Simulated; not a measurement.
Molecular dynamics on a 2×2×1 supercell (16 atoms) of CdHgTe2 (ordering on zincblende), relaxed with r2SCAN. Forces come from PBE: a Nosé-Hoover thermostat at fixed volume, 1300 K, steps of 1 fs. Spin polarisation is off, nuclei are classical, and the run is far too short for thermal averages. The structure comes from a prototype and may be hypothetical.

```yaml
crystal:
  lattice:
    - [9.2966414085, 0.0, 0.0]
    - [0.0, 9.2966414085, 0.0]
    - [0.0, 0.0, 6.5494635304]
  atoms:
    - { symbol: Cd, position: [0.0, 0.0, 0.0] }
    - { symbol: Te, position: [0.0, 0.25, 0.2488625336] }
    - { symbol: Hg, position: [0.25, 0.25, 0.5] }
    - { symbol: Te, position: [0.25, 0.0, 0.7511374664] }
    - { symbol: Cd, position: [0.0, 0.5, 0.0] }
    - { symbol: Te, position: [0.0, 0.75, 0.2488625336] }
    - { symbol: Hg, position: [0.25, 0.75, 0.5] }
    - { symbol: Te, position: [0.25, 0.5, 0.7511374664] }
    - { symbol: Cd, position: [0.5, 0.0, 0.0] }
    - { symbol: Te, position: [0.5, 0.25, 0.2488625336] }
    - { symbol: Hg, position: [0.75, 0.25, 0.5] }
    - { symbol: Te, position: [0.75, 0.0, 0.7511374664] }
    - { symbol: Cd, position: [0.5, 0.5, 0.0] }
    - { symbol: Te, position: [0.5, 0.75, 0.2488625336] }
    - { symbol: Hg, position: [0.75, 0.75, 0.5] }
    - { symbol: Te, position: [0.75, 0.5, 0.7511374664] }
kpoints:
  mp_grid: { grid: [2, 2, 2] }
hamiltonian:
  xc: pbe
scf:
  occupations: { method: fermi_dirac, width: 0.112 }
md:
  ensemble: nvt_nose_hoover
  temperature: 1300
  timestep: 1.0
  n_steps: 30
  initial_velocities: maxwell_boltzmann
  seed: 3733
```

Command: `dft run input.yaml --threads 4 --pin off --max-ram 3686MiB --backend cpu --events-out ev --progress --plain --runs-dir out`. It took 6 min on 4 threads of AMD EPYC (Zen 3) (shared host); peak host memory 2.6 GiB.

```tsv
step	t (fs)	T (K)	free energy F from step 0 (meV/atom)	kinetic energy (meV/atom)	largest force (eV/Å)
0	0	1300	0.0	157.5	0.03
1	1	1299	0.1	157.4	0.07
2	2	1297	0.3	157.2	0.13
3	3	1295	0.6	156.9	0.18
4	4	1291	1.1	156.4	0.24
5	5	1286	1.7	155.8	0.29
6	6	1280	2.4	155.1	0.34
7	7	1273	3.3	154.3	0.40
8	8	1265	4.2	153.3	0.45
9	9	1256	5.3	152.2	0.50
10	10	1246	6.5	151.0	0.55
11	11	1236	7.8	149.7	0.59
12	12	1224	9.2	148.3	0.64
13	13	1211	10.8	146.8	0.69
14	14	1198	12.4	145.2	0.73
15	15	1184	14.2	143.4	0.78
16	16	1169	16.0	141.6	0.82
17	17	1153	17.9	139.7	0.87
18	18	1136	20.0	137.7	0.91
19	19	1119	22.1	135.6	0.95
20	20	1101	24.3	133.4	0.99
21	21	1083	26.5	131.2	1.03
22	22	1063	28.9	128.9	1.09
23	23	1044	31.3	126.5	1.15
24	24	1024	33.8	124.1	1.22
25	25	1003	36.3	121.6	1.28
26	26	982	38.9	119.0	1.35
27	27	961	41.5	116.5	1.41
28	28	940	44.2	113.9	1.48
29	29	918	46.9	111.2	1.54
30	30	896	49.6	108.6	1.61
```

The temperature goes from 1300 K to 896 K in 30 fs. The thermostat hasn't had time to restore it. The atoms start on their lattice sites with kinetic energy alone, so much of it first passes into potential energy. By the last step the atoms have moved 0.13 Å in the root mean square, the drift of the whole cell taken out, 0.23 Å at most.

Positions (Å) and forces (eV/Å) at step 30:
```
Cd   0.213  -0.058   0.090    -0.486   0.560  -0.373
Te  -0.106   2.350   1.662     0.712  -0.275  -0.236
Hg   2.445   2.241   3.200    -1.413   0.147   0.751
Te   2.379  -0.069   4.859     0.137   0.981   0.744
Cd   0.103   4.570  -0.007    -0.725   0.393   0.417
Te   0.035   7.048   1.666    -0.315  -0.775  -0.009
Hg   2.259   7.013   3.390     0.129  -0.527  -0.620
Te   2.150   4.654   4.831     1.258  -0.474   0.068
Cd   4.766   0.044  -0.048    -0.398  -0.096   0.230
Te   4.574   2.337   1.715     0.890  -0.311  -1.001
Hg   6.928   2.323   3.203    -0.039   0.131   0.677
Te   6.964   0.029   4.905     0.754   0.015  -0.018
Cd   4.680   4.555   0.110    -0.161   0.709  -0.601
Te   4.611   7.044   1.665    -0.373  -0.264  -0.423
Hg   6.877   6.978   3.213     0.295   0.119   0.179
Te   7.003   4.722   4.912    -0.263  -0.331   0.215
```
